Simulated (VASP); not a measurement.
# Mg: convergence, projections on local functions

Mg, P6_3/mmc (no. 194), 2 atoms in the cell. PBE, projections on local functions; PAW potentials Mg (PBE set). VASP 6.6.1.

Wanted: filling of the local functions (per spin) within 0.005.

POSCAR:
```
Mg
1.0
    3.2093000000      0.0000000000      0.0000000000
   -1.6046500000      2.7793353284      0.0000000000
    0.0000000000      0.0000000000      5.2103000000
Mg
2
Direct
    0.6666666667      0.3333333333      0.7500000000
    0.3333333333      0.6666666667      0.2500000000
```

The series start from Cutoff ENCUT (eV): 500; k mesh: 7 × 7 × 4. Each series keeps the choices made before it, and each single choice may use up half of a tolerance. Times cover all steps of a run.

## Cutoff ENCUT (eV)

| Cutoff ENCUT (eV) | Filling of the local functions (per spin), largest deviation | Time (s) |
|---|---|---|
| 250 | 0.0073 | 5.5 |
| 300 | 0.0041 | 5.7 |
| 350 | 0.0020 | 6.2 |
| 400 | 0.0010 | 7.0 |
| 500 | 0.0005 | 8.2 |
| 600 | 0.0004 | 10 |
| 750 (reference) | 0.0000 | 13 |

Chosen: 350, the loosest value from which every tighter one stays within half of the tolerance.

## k mesh

| k mesh | Filling of the local functions (per spin), largest deviation | Time (s) |
|---|---|---|
| 3 × 3 × 2 | 0.0203 | 4.4 |
| 4 × 4 × 3 | 0.0100 | 4.7 |
| 6 × 6 × 3 | 0.0049 | 5.3 |
| 7 × 7 × 4 | 0.0069 | 6.2 |
| 9 × 9 × 5 | 0.0026 | 7.7 |
| 11 × 11 × 6 (reference) | 0.0000 | 11 |

Chosen: 11 × 11 × 6; the next looser run is off by more than half of the tolerance, so convergence isn't shown beyond this value.

## All choices together

| Input | Filling of the local functions (per spin), largest deviation | Time (s) |
|---|---|---|
| program defaults, k points 0.5 per Å apart (naive) | 0.0113 | 2.3 |
| chosen settings | 0.0020 | 11 |
| reference settings throughout | 0.0000 | 30 |

The chosen settings stay within the tolerance of the reference run, but the reference itself isn't shown to be converged in: k mesh.

Values of the reference run: Filling of the local functions (per spin): 0.3822, 0.3822, 0.1203, 0.1235, 0.12, 0.1203, 0.1235, 0.12.

## The input

INCAR.step1:
```
SYSTEM = Mg
PREC = Accurate
ENCUT = 350
EDIFF = 1E-6
ISMEAR = 0
SIGMA = 0.05
LASPH = .True.
LREAL = .False.
ALGO = Normal
NELM = 120
LWAVE = .True.
LCHARG = .False.
NBANDS = 13
KPAR = 2
GGA = PE
```

INCAR.step2:
```
SYSTEM = Mg
PREC = Accurate
ENCUT = 350
EDIFF = 1E-6
ISMEAR = 0
SIGMA = 0.05
LASPH = .True.
LREAL = .False.
ALGO = None
NELM = 1
LCHARG = .False.
NBANDS = 13
GGA = PE
ISTART = 1
LWAVE = .False.
LOCPROJ = "1 2 : s : Pr
1 2 : p : Pr"
```

INCAR.step3:
```
SYSTEM = Mg
PREC = Accurate
ENCUT = 350
EDIFF = 1E-6
ISMEAR = 0
SIGMA = 0.05
LASPH = .True.
LREAL = .False.
ALGO = None
NELM = 1
LCHARG = .False.
NBANDS = 13
GGA = PE
ISTART = 1
LWAVE = .False.
LOCPROJ = "1 2 : s : Hy 1 2.0
1 2 : p : Hy 1 2.0"
```

KPOINTS:
```
Automatic mesh
0
Gamma
  11 11 6
  0 0 0
```

Commands (each step's output is kept before the next begins):
```
cat potpaw_PBE.64/Mg/POTCAR > POTCAR
cp INCAR.step1 INCAR
mpirun -np 2 vasp_std > vasp.out
cp INCAR.step2 INCAR
mpirun -np 1 vasp_std > vasp.out
cp INCAR.step3 INCAR
mpirun -np 1 vasp_std > vasp.out
```

Limits: VASP refuses the step with PAW projectors here (LPRJ_READER: function: 3 no projector for highest valence state with L=1 on species 1), and the others go on without it; the functions overlap and don't span all filled states, so the fillings needn't add up to the electrons.

The chosen input took VASP 6.6.1 11 s on 2 cores (Intel Xeon Platinum 8259CL @ 2.50GHz (Skylake/Cascade Lake)), a shared host.
